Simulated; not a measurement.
## Polymorphs of Nb2C3

Level of theory: DFT PBE, scalar-relativistic, plane waves, PAW. All cells share a 420 eV cutoff and Γ-centred k meshes spaced at most about 0.3 Å⁻¹ (about 0.25 or finer for metals, 2π included). No spin polarisation.

Energies over the elements count from the elements' standard structures at the same level, with no fitted energy shifts.

Temperature and zero-point effects are left out. Only the structures computed here compete, so a lower one can exist. The reference form of C is held partly by dispersion forces, which this level lacks.

Invented guesses were relaxed alike, and ends that match in structure were merged. ΔE counts from the first row. Coordination counts C atoms around Nb (those within 1.25 times the shortest such distance or 1.15 times the sum of covalent radii; a plus sign parts nearer from farther groups; the shortest distance is added where it is long for a bond; a slash parts the counts of unlike sites). The ends were matched against large subsets of the Crystallography Open Database and the Materials Project, so a missing match doesn't prove that a structure is unreported.

```
#                                        reached from  type and space group  atoms  Å³/atom        coordination  ΔE (meV/atom)  gap on mesh (eV)  in databases
1  a relaxed cell, shaken at random and relaxed again         C2/m (No. 12)      5     10.4                Nb 7              0              0.00      no match
2                                         random cell      P6/mmm (No. 191)      5     15.3                Nb 6            149              0.00      no match
3                                  P2Rh3 type (P-4m2)       P-4m2 (No. 115)      5     11.2                Nb 7            262              0.00      no match
4                                         random cell      P4/mmm (No. 123)      5     14.8                Nb 5            870              0.00      no match
5                                         random cell       Pm-3m (No. 221)      5     13.2  Nb 6/12 from 2.9 Å           1468              0.00      no match
6                                         random cell      P4/mmm (No. 123)      5     11.6          Nb 2+8/8+8           1797              0.00      no match
```

The lowest: Space group C2/m (No. 12), monoclinic, a = 5.584 Å, b = 3.247 Å, c = 6.052 Å, β = 108.4°. Nb is surrounded by 7 C at 2.18–2.36 Å; C on a site of symmetry 2/m is surrounded by 4 Nb at 2.23 Å and 2 Nb at 2.36 Å; C on a site of symmetry -1 is surrounded by 2 C at 1.62 Å, 2 Nb at 2.18 Å and 2 Nb at 2.35 Å. Its energy over the elements is +0.30 eV/atom. A positive value: parting into the elements would lower its energy. An observed structure of this formula, if there is one, may be missing.

```cif
data_structure
_symmetry_space_group_name_H-M 'C2/m'
_symmetry_Int_Tables_number 12
_cell_length_a 5.5838
_cell_length_b 3.2474
_cell_length_c 6.0520
_cell_angle_alpha 90.000
_cell_angle_beta 108.387
_cell_angle_gamma 90.000
_cell_volume 104.14
loop_
_atom_site_label
_atom_site_type_symbol
_atom_site_symmetry_multiplicity
_atom_site_Wyckoff_symbol
_atom_site_fract_x
_atom_site_fract_y
_atom_site_fract_z
_atom_site_occupancy
Nb1 Nb 4 i 0.93153 0.50000 0.72441 1
C1 C 2 c 0.00000 0.00000 0.50000 1
C2 C 4 e 0.25000 0.75000 0.00000 1
```

The second: Space group P6/mmm (No. 191), hexagonal, a = 5.465 Å, c = 2.966 Å. Nb has 6 C at 2.17 Å and 2 Nb at 2.97 Å; around C lie 4 Nb at 2.17 Å. Counting C atoms around Nb, the first has Nb 7 and the second has Nb 6. The first holds C–C chains (shortest 1.62 Å); in the second the shortest C–C distance is 2.73 Å. Shaken at random and relaxed again, row 4 falls into row 1, 0.87 eV/atom lower, so it is a saddle point or a shallow minimum. Cells without such a test can be saddle points.

```yaml
crystal:
  lattice:
    - [5.46480, 0.00000, 0.00000]
    - [-2.73240, 4.73265, 0.00000]
    - [0.00000, 0.00000, 2.96576]
  atoms:
    - { symbol: Nb, position: [0.33333, 0.66667, 0.50000] }
    - { symbol: Nb, position: [0.66667, 0.33333, 0.50000] }
    - { symbol: C, position: [0.50000, 0.00000, 0.00000] }
    - { symbol: C, position: [0.00000, 0.50000, 0.00000] }
    - { symbol: C, position: [0.50000, 0.50000, 0.00000] }
```

Some types were kept out of the candidates beforehand, so the set may lack a known form.
